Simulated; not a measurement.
Method: DFT PBE, scalar-relativistic, plane waves, PAW. All cells share a 420 eV cutoff and Γ-centred k meshes spaced at most about 0.3 Å⁻¹ (about 0.25 or finer for metals, 2π included). No spin polarisation in the final relaxations.

All energies are static (0 K, no zero-point motion).

Two relaxed structures of Si3F:

1.

```yaml
crystal:
  lattice:
    - [-2.46317, 2.46317, 2.46317]
    - [2.46317, -2.46317, 2.46317]
    - [2.46317, 2.46317, -2.46317]
  atoms:
    - { symbol: Si, position: [0.00000, 0.50000, 0.50000] }
    - { symbol: Si, position: [0.50000, 0.00000, 0.50000] }
    - { symbol: Si, position: [0.50000, 0.50000, 0.00000] }
    - { symbol: F, position: [0.00000, 0.00000, 0.00000] }
```

2.

```yaml
crystal:
  lattice:
    - [4.59844, 0.00000, 0.00000]
    - [0.00000, 4.59844, 0.00000]
    - [0.00000, 0.00000, 2.65770]
  atoms:
    - { symbol: Si, position: [0.00000, 0.50000, 0.00000] }
    - { symbol: Si, position: [0.50000, 0.00000, 0.00000] }
    - { symbol: Si, position: [0.00000, 0.00000, 0.50000] }
    - { symbol: F, position: [0.50000, 0.50000, 0.50000] }
```

Question: Which is lower in energy, and by how much?

Answer: Cell 1 is lower, by 126 meV/atom. Cell 1 has space group Im-3m (No. 229), 14.9 Å³/atom and no gap on its mesh; cell 2 has space group P4/mmm (No. 123), 14.0 Å³/atom and no gap. Counting Si atoms around F (those within 1.25 times the shortest such distance or 1.15 times the sum of covalent radii, 1.27 where that leaves under three; a plus sign parts nearer from farther groups; the shortest distance is added where it exceeds 1.18 times the sum of covalent radii), cell 1 has F 6 from 2.5 Å and cell 2 has F 8+4 from 2.7 Å. Cell 1 holds Si–Si bonds in all directions (shortest 2.46 Å); in cell 2 the shortest Si–Si distance is 2.66 Å, near bonding range too. The lower one is the more open, so pressure narrows the difference. In cell 1, around Si lie 2 F at 2.46 Å and 4 Si at 2.46 Å; F has 6 Si at 2.46 Å (long against covalent radii, as for large ions). In cell 2, Si on a site of symmetry mmm is surrounded by 4 F at 2.66 Å, 6 Si at 2.66 Å and 4 Si at 3.25 Å; Si on a site of symmetry 4/mmm is surrounded by 10 Si at 2.66 Å and 4 F at 3.25 Å; F has 8 Si at 2.66 Å, 2 F at 2.66 Å and 4 Si at 3.25 Å (long against covalent radii, as for large ions). Both come from invented guesses. A third cell relaxed alike, in Fm-3m, lies 50 meV/atom below the lower of the two.

In Im-3m, P4/mmm an odd number of electrons in the primitive cell allows no gap without spin; a larger cell or a magnetic state could open one. Cells relaxed within their symmetry can be saddle points.

Run times: 3 of the runs behind this (PBE cell relaxation; inputs of 4 atoms) needed 18 to 31 s of wall time each, on one thread of Arm Neoverse V1. Launch command: `dft run input.yaml --threads 1 --pin off --max-ram 2560MiB --backend cpu --events-out ev --progress --plain --runs-dir out`. The hosts were shared, and the program was a development build.
